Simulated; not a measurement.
Theory: DFT PBE, scalar-relativistic, plane waves, PAW. All cells share a 420 eV cutoff and Γ-centred k meshes spaced at most about 0.3 Å⁻¹ (about 0.25 or finer for metals, 2π included). Spin is collinear in cells that carry moments; the others ran without spin or lost their moments.

These are static total energies at zero pressure.

Two forms of Na2Al2O were relaxed alike.

A. (no moments)

```
CELL_PARAMETERS angstrom
4.34825 0.00000 0.00000
-2.17412 3.76569 0.00000
0.00000 0.00000 6.95091
ATOMIC_POSITIONS crystal
Na 0.33333 0.66667 0.00000
Na 0.66667 0.33333 0.00000
Al 0.33333 0.66667 0.50000
Al 0.66667 0.33333 0.50000
O 0.00000 0.00000 0.00000
```

B. (parallel moments up to 0.4 μB)

```
CELL_PARAMETERS angstrom
-1.76209 1.76209 8.83098
1.76209 -1.76209 8.83098
1.76209 1.76209 -8.83098
ATOMIC_POSITIONS crystal
Na 0.57010 0.57010 0.00000
Na 0.42990 0.42990 0.00000
Al 0.25000 0.75000 0.50000
Al 0.75000 0.25000 0.50000
O 0.00000 0.00000 0.00000
```

Question: Which is lower in energy, and by how much?

Answer: B is lower, by 82 meV/atom. A has space group P6/mmm (No. 191), 22.8 Å³/atom and no gap on its mesh; B has space group I4/mmm (No. 139), 21.9 Å³/atom and no gap. Counting Al or Na atoms around O (for each partner element, those within 1.25 times its shortest distance or 1.15 times the sum of covalent radii, where it is the nearest in units of that sum or under 1.3; the shortest distance is added where it is long for a bond), A has O 6 and B has O 8 from 2.8 Å. Their magnetic states differ too, which can make part of the margin. The denser one is the lower, and pressure would at first widen the difference. In A, Na is surrounded by 3 Na at 2.51 Å and 3 O at 2.51 Å; Al has 3 Al at 2.51 Å; O has 6 Na at 2.51 Å. In B, Na is surrounded by 1 Na at 2.48 Å, 4 O at 2.78 Å and 4 Na at 3.52 Å; Al has 4 Al at 2.49 Å; O has 8 Na at 2.78 Å and 4 O at 3.52 Å. Both come from invented guesses. The lowest form computed isn't among them: it has space group P-3m1 (No. 164), 17.9 Å³/atom and lies 0.35 eV/atom below the best shown.

Another magnetic order may lie lower. Cells relaxed within their symmetry can be saddle points. Some candidate types were left out of the draw beforehand, so a known form may be missing.
